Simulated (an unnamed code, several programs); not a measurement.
Rocksalt SnSe, relaxed with r2SCAN in the unnamed code (plane waves, PAW): it is cubic, Fm-3m (No. 225); a = 6.004 Å in the conventional setting, 27.06 Å³ an atom. Sn is surrounded by 6 Se at 3.00 Å; Se is surrounded by 6 Sn at 3.00 Å. The cell was then scaled with its shape and fractional coordinates held. (Calculated; spin-unpolarised; the phase may be known or hypothetical.)

```tsv
V (Å³/atom)	E (meV/atom)
25.434	17.95
26.245	4.17
27.057	0.00
28.681	15.02
```

Question: Pass a cubic E = c₀ + c₁u + c₂u² + c₃u³, with u = V − 26.854 Å³, through these points.

Answer: c₀ = 0.22, c₁ = -2.365, c₂ = 6.518, c₃ = -0.4312 (meV and Å³).

Question: Where is the minimum, and what bulk modulus follows?

Answer: dE/du = 0 at u = +0.185, so V₀ = 27.04 Å³. B = V₀ d²E/dV² = 27.04 × (2c₂ + 6c₃u) = 27.04 × 12.557 = 340 meV/Å³, and 1 meV/Å³ is 0.16022 GPa: 54 GPa. A third-order Birch-Murnaghan fit to all five points gives 27.04 Å³ and 54 GPa.

Question: Predict the energy and the pressure at the withheld volume, 27.869 Å³.

Answer: With u = +1.015: E ≈ 4.08 meV and P = −dE/dV ≈ -1.53 GPa. The run gives 4.02 meV and, from its stress, -1.52 GPa.

Time and hardware: 5 of the runs behind this (r2SCAN single point; inputs of 2 atoms) took 1.4 to 1.6 s of wall time each (median 1.5 s), on 2 threads of Arm Neoverse V2. The hosts were shared, so the times are rough. The unnamed code was a development build.
